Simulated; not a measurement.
Computed with DFT PBE, scalar-relativistic, plane waves, PAW. Settings: cutoff 420 eV, Γ-centred meshes spaced at most about 0.3 Å⁻¹, and about 0.25 Å⁻¹ or finer for metals (2π included), Gaussian smearing. No spin polarisation.

These are static total energies at zero pressure.

Compare these two cells of HfSnSe4, each relaxed at this level.

A.

```yaml
crystal:
  lattice:
    - [3.82071, 0.00000, 0.00000]
    - [-1.91035, 3.30883, 0.00000]
    - [0.00000, 0.00000, 14.10920]
  atoms:
    - { symbol: Hf, position: [0.00000, 0.00000, 0.50000] }
    - { symbol: Sn, position: [0.00000, 0.00000, 0.00000] }
    - { symbol: Se, position: [0.66667, 0.33333, 0.88580] }
    - { symbol: Se, position: [0.66667, 0.33333, 0.38976] }
    - { symbol: Se, position: [0.33333, 0.66667, 0.61024] }
    - { symbol: Se, position: [0.33333, 0.66667, 0.11420] }
```

B.

```yaml
crystal:
  lattice:
    - [4.94989, 0.00000, 0.00000]
    - [-2.47494, 4.28673, 0.00000]
    - [0.00000, 0.00000, 6.19773]
  atoms:
    - { symbol: Hf, position: [0.00000, 0.00000, 0.00000] }
    - { symbol: Sn, position: [0.00000, 0.00000, 0.50000] }
    - { symbol: Se, position: [0.33333, 0.66667, 0.78272] }
    - { symbol: Se, position: [0.33333, 0.66667, 0.21728] }
    - { symbol: Se, position: [0.66667, 0.33333, 0.78272] }
    - { symbol: Se, position: [0.66667, 0.33333, 0.21728] }
```

**Question.** Which is lower in energy, and by how much?

**Answer.** A is lower, by 0.83 eV/atom. A has Hf and Sn ordered on cadmium iodide sites, space group P-3m1 (No. 164), 29.7 Å³/atom and a gap of 0.46 eV on its mesh; B has space group P6/mmm (No. 191), 21.9 Å³/atom and no gap. Counting Se atoms around Hf and Sn (those within 1.25 times the shortest such distance or 1.15 times the sum of covalent radii; the shortest distance is added where it is long for a bond), A has Hf 6, Sn 6 and B has Hf 12, Sn 12 from 3.4 Å. In A, Hf is surrounded by 6 Se at 2.70 Å; around Sn lie 6 Se at 2.73 Å; Se on its first site is surrounded by 3 Sn at 2.73 Å; 1 more site not described. In B, Hf has 2 Sn at 3.10 Å and 12 Se at 3.16 Å; around Sn lie 2 Hf at 3.10 Å and 12 Se at 3.35 Å; Se has 1 Se at 2.69 Å, 3 Se at 2.86 Å, 3 Hf at 3.16 Å, 3 Sn at 3.35 Å and 1 Se at 3.50 Å. Both come from invented guesses. Shaken at random and relaxed again, A came back.

No dispersion correction is applied, so the spacing and binding between layers, chains or molecules are poorly described (P-3m1), and this can change margins and order among such cells. These runs have no spin–orbit coupling, which can matter for Hf. Kohn–Sham gaps at this level usually fall short of measured ones. Cells without such a test can be saddle points.
